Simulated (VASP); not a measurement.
# TaH5 (P6/mmm) in VASP: a series of runs

The runs below take TaH5 through single point, relaxation of cell and atoms, with PBE.

Program: VASP 6.6.1. These are calculated values, not measurements. Logs are shortened: lines on timing, memory, paths and dates and some standing lists are left out, and cuts for length are marked.

## 1. The cell of the first run

It takes space group P6/mmm (No. 191, hexagonal). The conventional cell has a = 3.428 Å, b = 3.428 Å, c = 2.996 Å, α = 90.00°, β = 90.00°, γ = 120.00°. Around Ta (site symmetry 6/mmm) lie 6 H at 1.98 Å. H (site symmetry mmm) has 8 H at 1.71 to 1.80 Å as nearest neighbours. H (site symmetry -6m2) is surrounded by 9 H at 1.80 to 1.98 Å and 3 Ta at 1.98 Å.

The cell was built by a generator and needn't be a form met in nature.

## 2. Single point, PBE (species swapped into the KAu5 type (P6/mmm, No. 191))

INCAR

```
ALGO = Fast ; EDIFF = 1E-6
ENCUT = 520 ; GGA = PE
ISIF = 2 ; ISMEAR = 0
LASPH = True ; LCHARG = True
LELF = True ; LREAL = False
LVHAR = True ; LWAVE = False
NBANDS = 17 ; NELM = 80
PREC = Accurate ; SIGMA = 0.1
```

KPOINTS

```
k-points
0
Gamma
  12 12 12
```

POSCAR

```
TaH5
1.0
    3.4278169417      0.0000000000      0.0000000000
   -1.7139084708      2.9685765511      0.0000000000
    0.0000000000      0.0000000000      2.9955151348
Ta H
1 5
Direct
    0.0000000000      0.0000000000      0.0000000000
    0.5000000000      0.0000000000      0.5000000000
    0.5000000000      0.5000000000      0.5000000000
    0.0000000000      0.5000000000      0.5000000000
    0.3333333333      0.6666666667      0.0000000000
    0.6666666667      0.3333333333      0.0000000000
```

Potentials or basis: VASP PAW PBE potentials, release 64 (Ta_pv, H).

On the command line:

```
> cat potpaw_PBE.64/Ta_pv/POTCAR potpaw_PBE.64/H/POTCAR > POTCAR
> mpirun -np 1 vasp_std > vasp.out
```

OUTCAR:

```text
EDIFF = 1E-6
   ENCUT = 520
   GGA = PE
   ISIF = 2
   ISMEAR = 0
   LASPH = True
   LREAL = False
   NELM = 80
   PREC = Accurate

 ion  position               nearest neighbor table
   1  0.000  0.000  0.000-   5 1.98   6 1.98   6 1.98   5 1.98   6 1.98   5 1.98
   2  0.500  0.000  0.500-
   3  0.500  0.500  0.500-
   4  0.000  0.500  0.500-
   5  0.333  0.667  0.000-   1 1.98   1 1.98   1 1.98
   6  0.667  0.333  0.000-   1 1.98   1 1.98   1 1.98

  LATTYP: Found a hexagonal cell.
 ALAT       =     3.4278169417
 C/A-ratio  =     0.8738842201

  Lattice vectors:

 A1 = (   3.4278169417,   0.0000000000,   0.0000000000)
 A2 = (  -1.7139084708,   2.9685765511,   0.0000000000)
 A3 = (   0.0000000000,   0.0000000000,   2.9955151348)

Analysis of symmetry for initial positions (statically):
=====================================================================
 Subroutine PRICEL returns:
 Original cell was already a primitive cell.

 Routine SETGRP: Setting up the symmetry group for a
 hexagonal supercell.

 Subroutine GETGRP returns: Found 24 space group operations
 (whereof 24 operations were pure point group operations)
 out of a pool of 24 trial point group operations.

The static configuration has the point symmetry D_6h.

Analysis of symmetry for dynamics (positions and initial velocities):
=====================================================================
 Subroutine PRICEL returns:
 Original cell was already a primitive cell.

 Routine SETGRP: Setting up the symmetry group for a
 hexagonal supercell.

 Subroutine GETGRP returns: Found 24 space group operations
 (whereof 24 operations were pure point group operations)
 out of a pool of 24 trial point group operations.

The dynamic configuration has the point symmetry D_6h.

 Subroutine INISYM returns: Found 24 space group operations
 (whereof 24 operations are pure point group operations),
 and found     1 'primitive' translations

----------------------------------------------------------------------------------------

                                     Primitive cell

  volume of cell :      30.4816

  direct lattice vectors                    reciprocal lattice vectors
     3.427816942  0.000000000  0.000000000     0.291730865  0.168430893  0.000000000
    -1.713908471  2.968576551  0.000000000     0.000000000  0.336861786  0.000000000
     0.000000000  0.000000000  2.995515135     0.000000000  0.000000000  0.333832398

  length of vectors
     3.427816942  3.427816942  2.995515135     0.336861786  0.336861786  0.333832398

  position of ions in fractional coordinates (direct lattice)
     0.000000000  0.000000000  0.000000000
     0.500000000  0.000000000  0.500000000
     0.500000000  0.500000000  0.500000000
     1.000000000  0.500000000  0.500000000
     0.333333333  0.666666667  0.000000000
     0.666666667  0.333333333  0.000000000

  ion indices of the primitive-cell ions
   primitive index   ion index
                 1           1
                 2           2
                 3           3
                 4           4
                 5           5
                 6           6

----------------------------------------------------------------------------------------

 KPOINTS: k-points

Automatic generation of k-mesh.
 Grid dimensions read from file:
 generate k-points for:   12   12   12

 Generating k-lattice:

  Cartesian coordinates                     Fractional coordinates (reciprocal lattice)
     0.024310905  0.014035908  0.000000000     0.083333333 -0.000000000  0.000000000
     0.000000000  0.028071816  0.000000000     0.000000000  0.083333333  0.000000000
     0.000000000  0.000000000  0.027819366     0.000000000  0.000000000  0.083333333

  Length of vectors
     0.028071816  0.028071816  0.027819366

  Shift w.r.t. Gamma in fractional coordinates (k-lattice)
     0.000000000  0.000000000  0.000000000

 Subroutine IBZKPT returns following result:
 ===========================================

 Found    133 irreducible k-points:

 Following reciprocal coordinates:
            Coordinates               Weight
  0.000000  0.000000  0.000000      1.000000
  0.083333 -0.000000  0.000000      6.000000
  0.166667 -0.000000  0.000000      6.000000
  0.250000 -0.000000  0.000000      6.000000
  0.333333 -0.000000  0.000000      6.000000
  0.416667 -0.000000  0.000000      6.000000
[... 16 lines left out ...]
  0.250000 -0.000000  0.083333     12.000000
  0.333333 -0.000000  0.083333     12.000000
 [... further k-points ...]
   k-points           NKPTS =    133   k-points in BZ     NKDIM =    133   number of bands    NBANDS=     17
   number of dos      NEDOS =    301   number of ions     NIONS =      6
   total plane-waves  NPLWV =  18816
   dimension x,y,z NGX =    28 NGY =   28 NGZ =   24
   dimension x,y,z NGXF=    56 NGYF=   56 NGZF=   48
   ions per type =               1   5
   NGX,Y,Z   is equivalent  to a cutoff of  13.58, 13.58, 13.32 a.u.
   NGXF,Y,Z  is equivalent  to a cutoff of  27.16, 27.16, 26.64 a.u.
 SYSTEM =  unknown system
   PREC   = accura    normal or accurate (medium, high low for compatibility)
   ISTART =      0    job   : 0-new  1-cont  2-samecut
   ICHARG =      2    charge: 1-file 2-atom 10-const
   ISPIN  =      1    spin polarized calculation?
   LNONCOLLINEAR =      F non collinear calculations
   LSORBIT =      F    spin-orbit coupling
   LASPH  =      T    aspherical Exc in radial PAW
   ENCUT  =  520.0 eV  38.22 Ry    6.18 a.u.   6.37  6.37  5.57*2*pi/ulx,y,z
   NELM   =     80;   NELMIN=  2; NELMDL= -5     # of ELM steps
   EDIFF  = 0.1E-05   stopping-criterion for ELM
   LREAL  =      F    real-space projection
   EDIFFG = 0.1E-04   stopping-criterion for IOM
   NSW    =      0    number of steps for IOM
   IBRION =     -1    ionic relax: 0-MD 1-quasi-New 2-CG
   NFREE  =      0    steps in history (QN), initial steepest desc. (CG)
   ISIF   =      2    stress and relaxation
   ISYM   =      2    0-nonsym 1-usesym 2-fastsym
   POTIM  = 0.5000    time-step for ionic-motion
   TEBEG  =    0.0;   TEEND  =   0.0 temperature during run
   PSTRESS=    0.0 pullay stress
   NELECT =      16.0000    total number of electrons
   NUPDOWN=      -1.0000    fix difference up-down
   EMIN   =  10.00;   EMAX   =-10.00  energy-range for DOS
   EFERMI =   0.00;   METHOD = LEGACY
   ISMEAR =     0;   SIGMA  =   0.10  broadening in eV -4-tet -1-fermi 0-gaus
   EFERMI_NEDOS =   21; number of points for ismear=-14 and -15
   IALGO  =     68    algorithm
   IMIX   =      4    mixing-type and parameters
     AMIX     =   0.40;   BMIX     =  1.00
     AMIX_MAG =   1.60;   BMIX_MAG =  1.00
  volume/ion in A,a.u.               =       5.08        34.28
  Fermi-wavevector in a.u.,A,eV,Ry     =   1.320593  2.495559 23.728100  1.743966
  Thomas-Fermi vector in A             =   2.450408
   LORBIT       =      0    0 simple, 1 ext, 2 COOP (PROOUT), +10 PAW based schemes
   GGA     = PE    functional components
   LHFCALC =     F    Hartree Fock is set to
   AEXX    =    0.0000 exact exchange contribution
   IVDW    =     0    specifies the selected vdW correction
   LEPSILON=     F    determine dielectric tensor
   LRPA    =     F    only Hartree local field effects (RPA)
 non-spin polarized calculation
 RMM-DIIS sequential band-by-band and
 Gauss-broadening in eV      SIGMA  =   0.10
  energy-cutoff  :      520.00
  volume of cell :       30.48
 maximum number of plane-waves:       839
 NGX is ok and might be reduce to    28
   NGX = 13   NGY = 13   NGZ = 11

 number of electron      16.0000001 magnetization

 Free energy of the ion-electron system (eV)
  ---------------------------------------------------
  ext. energy  EPLUGINS =         0.00000000
  ---------------------------------------------------
  free energy    TOTEN  =       -26.08054153 eV

  energy without entropy =      -26.07720986  energy(sigma->0) =      -26.07887570

 E-fermi :   5.6352     XC(G=0): -12.2121

 val. band max:        5.6343475203   @ k =   0.2500   0.1667   0.0833
 cond. band min:       5.6393295620   @ k =   0.2500  -0.0000   0.4167
 fundamental gap:      0.0049820418
 Fermi energy:         5.6351601744

 k-point     1 :       0.0000    0.0000    0.0000
  band No.  band energies     occupation
      1     -29.7526      2.00000
      2     -29.7526      2.00000
      3     -29.4227      2.00000
      4      -8.5188      2.00000
      5       0.2964      2.00000
      6       2.0084      2.00000
[... 9 lines left out ...]
     16      14.6231      0.00000
     17      21.8605      0.00000

 k-point     2 :       0.0833   -0.0000    0.0000
  band No.  band energies     occupation
      1     -29.7717      2.00000
      2     -29.7566      2.00000
      3     -29.4212      2.00000
      4      -8.3652      2.00000
      5       0.3961      2.00000
      6       1.0746      2.00000
[... 9 lines left out ...]
     16      15.2979      0.00000
     17      22.1319      0.00000

 k-point     3 :       0.1667   -0.0000    0.0000
  band No.  band energies     occupation
      1     -29.8234      2.00000
      2     -29.7675      2.00000
      3     -29.4172      2.00000
      4      -7.9184      2.00000
      5      -0.2571      2.00000
      6       0.6766      2.00000
[... 392 lines left out ...]
 k-point    23 :       0.2500   -0.0000    0.0833
  band No.  band energies     occupation
      1     -29.8888      2.00000
      2     -29.7787      2.00000
      3     -29.4482      2.00000
      4      -7.1020      2.00000
      5      -1.3697      2.00000
      6       1.0648      2.00000
[... 9 lines left out ...]
     16      18.1591      0.00000
     17      21.5664      0.00000

 k-point    24 :       0.3333   -0.0000    0.0833
  band No.  band energies     occupation
      1     -29.9568      2.00000
      2     -29.7934      2.00000
      3     -29.4421      2.00000
      4      -6.2308      2.00000
      5      -2.4074      2.00000
      6       1.4535      2.00000
[... 9 lines left out ...]
     16      19.5954      0.00000
     17      21.3084      0.00000

 [... further k-points ...]

------------------------ aborting loop because EDIFF is reached ----------------------------------------

  FORCE on cell =-STRESS in cart. coord.  units (eV):
  Direction    XX          YY          ZZ          XY          YZ          ZX
  --------------------------------------------------------------------------------------
  -------------------------------------------------------------------------------------
  Total        0.0091063      0.0091063     -0.0282952      0.0000000      0.0000000     -0.0000000
  in kB        0.4786490      0.4786490     -1.4872554      0.0000000      0.0000000     -0.0000000
  external PRESSURE =      -0.1766525 kB  Pullay stress =       0.0000000 kB

 VOLUME and BASIS-vectors are now :
 -----------------------------------------------------------------------------
  energy-cutoff  :      520.00
  volume of cell :       30.48
      direct lattice vectors                 reciprocal lattice vectors
     3.427816942  0.000000000  0.000000000     0.291730865  0.168430893  0.000000000
    -1.713908471  2.968576551  0.000000000     0.000000000  0.336861786  0.000000000
     0.000000000  0.000000000  2.995515135     0.000000000  0.000000000  0.333832398

 POSITION                                       TOTAL-FORCE (eV/Angst)
 -----------------------------------------------------------------------------------
      0.00000      0.00000      0.00000        -0.000000      0.000000      0.000000
      1.71391      0.00000      1.49776        -0.000000      0.000000      0.000000
      0.85695      1.48429      1.49776        -0.000000      0.000000      0.000000
     -0.85695      1.48429      1.49776        -0.000000      0.000000      0.000000
     -0.00000      1.97905      0.00000         0.000000      0.000000      0.000000
      1.71391      0.98953      0.00000        -0.000000     -0.000000     -0.000000
 -----------------------------------------------------------------------------------
    total drift:                               -0.000000      0.000000     -0.000000

  FREE ENERGIE OF THE ION-ELECTRON SYSTEM (eV)
  ---------------------------------------------------
  free  energy   TOTEN  =       -26.0805415293 eV

  energy  without entropy=      -26.0772098638  energy(sigma->0) =      -26.07887570
```

Run time: 38 s. Hardware: 1 thread of Intel Xeon Platinum 8488C (Sapphire Rapids), shared host; peak memory 0.19 GiB.

Results:

```
Free energy            : -26.0805 eV
Pressure               : 0.0 GPa
Band gap on the k mesh : none (metal or under the smearing width)
```

## 3. Relaxation of cell and atoms, PBE (species swapped into the KAu5 type (P6/mmm, No. 191))

INCAR

```
PREC = Accurate ; ENCUT = 600
EDIFF = 1E-7 ; ISMEAR = 0
SIGMA = 0.1 ; LREAL = False
LASPH = True ; NELM = 60
ALGO = Normal ; ISIF = 3
LWAVE = False ; LCHARG = False
GGA = PE ; IBRION = 2
NSW = 100 ; EDIFFG = -0.01
```

KPOINTS

```
regular mesh
0
Gamma
  12 12 12
```

POSCAR, as its differences from that of step 2:

```diff
@@ -2,5 +2,5 @@
 1.0
-    3.4278169417      0.0000000000      0.0000000000
-   -1.7139084708      2.9685765511      0.0000000000
-    0.0000000000      0.0000000000      2.9955151348
+    3.4524051803      0.0000000000      0.0000000000
+   -1.7262025901      2.9898705903      0.0000000000
+    0.0000000000      0.0000000000      2.9483328754
 Ta H
```

Potentials or basis: VASP PAW PBE potentials, release 64 (Ta_pv, H).

On the command line:

```
> cat potpaw_PBE.64/Ta_pv/POTCAR potpaw_PBE.64/H/POTCAR > POTCAR
> mpirun -np 1 vasp_std > vasp.out
```

It took 57 s on 1 thread of Intel Xeon Platinum 8488C (Sapphire Rapids), shared host; peak memory 0.2 GiB.

It converged, with:

```yaml
Free_energy: -26.0829 eV
Relaxed_volume: 5.08 Å³/atom
Relaxed_cell: a = 3.428 Å, b = 3.428 Å, c = 2.995 Å, α = 90.00°, β = 90.00°, γ = 120.00°
Space_group_after_relaxing_to_0.05_Å: P6/mmm (No. 191)
Energy_gained_by_relaxing: 1.7 meV/atom
Ionic_steps: 3
Pressure_after_relaxing: 0.2 GPa
Band_gap_on_the_k_mesh: none (metal or under the smearing width)
```

Stress tensor (GPa, compression positive):
```
0.23 0.00 0.00
0.00 0.23 0.00
0.00 0.00 0.08
```

The path:
```
step  energy change (eV)  largest force (eV/Å)  pressure (GPa)  volume (Å³)
   1              0.0000                0.0000            0.19        30.43
   2             -0.0078                0.0000            0.15        30.46
   3             -0.0104                0.0000            0.18        30.48
```

Final structure:
```xyz
6
Lattice="3.4280 0.0000 0.0000 -1.7140 2.9687 0.0000 0.0000 0.0000 2.9952" Properties=species:S:1:pos:R:3 pbc="T T T"
Ta   -1.7140    2.9687    0.0000
H     0.0000    2.9687    1.4976
H     0.8570    1.4844    1.4976
H    -0.8570    1.4844    1.4976
H     0.0000    1.9791    0.0000
H     1.7140    0.9896    0.0000
```

Levels at points of the mesh, in eV from the Fermi level:
| k point | band 6 | band 7 | band 8 | band 9 | band 10 | band 11 |
| --- | --- | --- | --- | --- | --- | --- |
| (0.00, 0.00, 0.00) | -3.63 | -3.63 | -1.58 | 2.61 | 2.61 | 4.81 |
| (0.50, 0.00, 0.00) | -4.22 | -0.76 | 0.29 | 1.15 | 1.78 | 1.98 |
| (0.00, 0.00, 0.50) | -1.25 | -1.25 | -0.64 | -0.64 | -0.48 | 1.50 |
| (0.50, 0.00, 0.50) | -5.78 | -4.77 | -3.28 | 2.20 | 2.98 | 5.96 |

Spin-orbit coupling is left out, which matters for the levels of Ta.

## 4. Single point, PBE (species swapped into the KAu5 type (P6/mmm, No. 191))

INCAR

```
PREC = Accurate
ENCUT = 520
EDIFF = 1E-6
ISMEAR = 0
SIGMA = 0.1
LREAL = False
LASPH = True
NELM = 60
ALGO = Normal
ISIF = 2
LWAVE = False
LCHARG = True
GGA = PE
LELF = True
LVHAR = True
NBANDS = 17
```

KPOINTS

```
regular mesh
0
Gamma
  6 6 6
```

POSCAR

```
TaH5
1.0
    4.1913431000      0.0000000000      0.0000000000
   -2.0956715500      3.6298096000      0.0000000000
    0.0000000000      0.0000000000      3.3179927700
Ta H
1 5
Direct
    0.0000000000      0.0000000000      0.0000000000
    0.5000000000      0.0000000000      0.5000000000
    0.5000000000      0.5000000000      0.5000000000
    0.0000000000      0.5000000000      0.5000000000
    0.3333333300      0.6666666700      0.0000000000
    0.6666666700      0.3333333300      0.0000000000
```

On the command line:

```
> cat potpaw_PBE.64/Ta_pv/POTCAR potpaw_PBE.64/H/POTCAR > POTCAR
> mpirun -np 1 vasp_std > vasp.out
```

Wall time 11 s (1 thread of Intel Xeon Platinum 8488C (Sapphire Rapids), shared host); peak memory 0.18 GiB.

The run converged. Its results:

```
Free energy            : -22.6209 eV
Pressure               : -35.8 GPa
Band gap on the k mesh : none (metal or under the smearing width)
```

Stress tensor (GPa, compression positive):
```
-39.14   0.00   0.00
  0.00 -39.14   0.00
  0.00   0.00 -29.13
```

Levels at points of the mesh, in eV from the Fermi level:
| k point | band 4 | band 5 | band 6 | band 7 | band 8 | band 9 | band 10 | band 11 | band 12 | band 13 |
| --- | --- | --- | --- | --- | --- | --- | --- | --- | --- | --- |
| (0.00, 0.00, 0.00) | -9.74 | -2.72 | -2.43 | -2.43 | -1.08 | 1.47 | 1.47 | 2.86 | 3.60 | 3.60 |
| (0.50, 0.00, 0.00) | -7.23 | -6.83 | -2.75 | -1.10 | 0.44 | 0.55 | 0.82 | 1.34 | 1.80 | 3.48 |
| (0.00, 0.00, 0.50) | -6.70 | -6.21 | -0.60 | -0.60 | -0.47 | -0.47 | -0.25 | 0.70 | 0.70 | 3.49 |
| (0.50, 0.00, 0.50) | -5.48 | -4.36 | -4.06 | -3.10 | -2.13 | 0.85 | 0.96 | 2.94 | 3.32 | 3.84 |

Caveat: the pressure on the cell as given is tens of GPa. Spin-orbit coupling is left out, which matters for the levels of Ta.

## 5. Summary

| task | cell | k mesh | cutoff (eV) | gap on the mesh (eV) | pressure (GPa) |
| --- | --- | --- | --- | --- | --- |
| single point | species swapped into the KAu5 type (P6/mmm, No. 191) | 12 × 12 × 12 | 520 | none | 0.0 |
| relaxation of cell and atoms | relaxed from: species swapped into the KAu5 type (P6/mmm, No. 191) | 12 × 12 × 12 | 600 | none | 0.2 |
| single point | species swapped into the KAu5 type (P6/mmm, No. 191) | 6 × 6 × 6 | 520 | none | -35.8 |

Alike in all rows: level PBE; potentials or basis VASP PAW PBE potentials, release 64 (Ta_pv, H); no spin polarisation; smearing gaussian 0.1 eV.

Caveats: the pressure on the cell as given is tens of GPa (some runs).

Total energies depend on the potentials used, so only differences within one code and one set of settings carry meaning.
